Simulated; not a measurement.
Method: DFT PBE, scalar-relativistic, plane waves, PAW. All cells share a 420 eV cutoff and Γ-centred k meshes spaced at most about 0.3 Å⁻¹ (about 0.25 or finer for metals, 2π included). No spin polarisation in the final relaxations.

These are static total energies at zero pressure.

Compare these two cells of Zn5CdTe6, each relaxed at this level.

A.

Space group P4/mmm (No. 123). a = 4.132 Å, b = 4.132 Å, c = 17.492 Å, α = 90.00°, β = 90.00°, γ = 90.00°
| atom | site | symmetry | x | y | z |
| --- | --- | --- | --- | --- | --- |
| Zn | 2g | 4mm | 0.0000 | 0.0000 | 0.6705 |
| Zn | 2h | 4mm | 0.5000 | 0.5000 | 0.8367 |
| Zn | 1a | 4/mmm | 0.0000 | 0.0000 | 0.0000 |
| Cd | 1d | 4/mmm | 0.5000 | 0.5000 | 0.5000 |
| Te | 2g | 4mm | 0.0000 | 0.0000 | 0.8381 |
| Te | 1c | 4/mmm | 0.5000 | 0.5000 | 0.0000 |
| Te | 2h | 4mm | 0.5000 | 0.5000 | 0.3242 |
| Te | 1b | 4/mmm | 0.0000 | 0.0000 | 0.5000 |

B.

Space group P-4m2 (No. 115). a = 4.415 Å, b = 4.415 Å, c = 18.809 Å, α = 90.00°, β = 90.00°, γ = 90.00°
| atom | site | symmetry | x | y | z |
| --- | --- | --- | --- | --- | --- |
| Zn | 2e | 2mm. | 0.0000 | 0.0000 | 0.8376 |
| Zn | 1b | -4m2 | 0.5000 | 0.5000 | 0.0000 |
| Zn | 2f | 2mm. | 0.5000 | 0.5000 | 0.3247 |
| Cd | 1d | -4m2 | 0.0000 | 0.0000 | 0.5000 |
| Te | 2g | 2mm. | 0.5000 | 0.0000 | 0.9188 |
| Te | 2g | 2mm. | 0.5000 | 0.0000 | 0.2435 |
| Te | 2g | 2mm. | 0.0000 | 0.5000 | 0.4054 |

Question: Which would you expect to be lower, and how large is the difference?

Answer: B is lower, by 284 meV/atom. A has Zn and Cd ordered on rock salt sites, space group P4/mmm (No. 123), 24.9 Å³/atom and no gap on its mesh; B has Zn and Cd ordered on zinc blende sites, space group P-4m2 (No. 115), 30.6 Å³/atom and a gap of 0.93 eV. Counting Te atoms around Cd and Zn (those within 1.25 times the shortest such distance or 1.15 times the sum of covalent radii), A has Zn 6, Cd 6 and B has Zn 4, Cd 4. The lower one is the more open, so pressure narrows the difference. Both come from invented guesses.

Spin–orbit coupling, which can matter for Te, is left out. Kohn–Sham gaps at this level usually fall short of measured ones. The missing spin–orbit coupling can work the other way here. Cells relaxed within their symmetry can be saddle points.

Of two of the runs behind this (PBE cell relaxation; inputs of 12 atoms), the shorter took 4.8 min of wall time and the longer 11 min, on one thread of Intel Xeon Platinum 8259CL (Skylake/Cascade Lake). Launch command: `dft run input.yaml --threads 1 --pin off --max-ram 2560MiB --backend cpu --events-out ev --progress --plain --runs-dir out`. The hosts were shared, and the program was a development build.
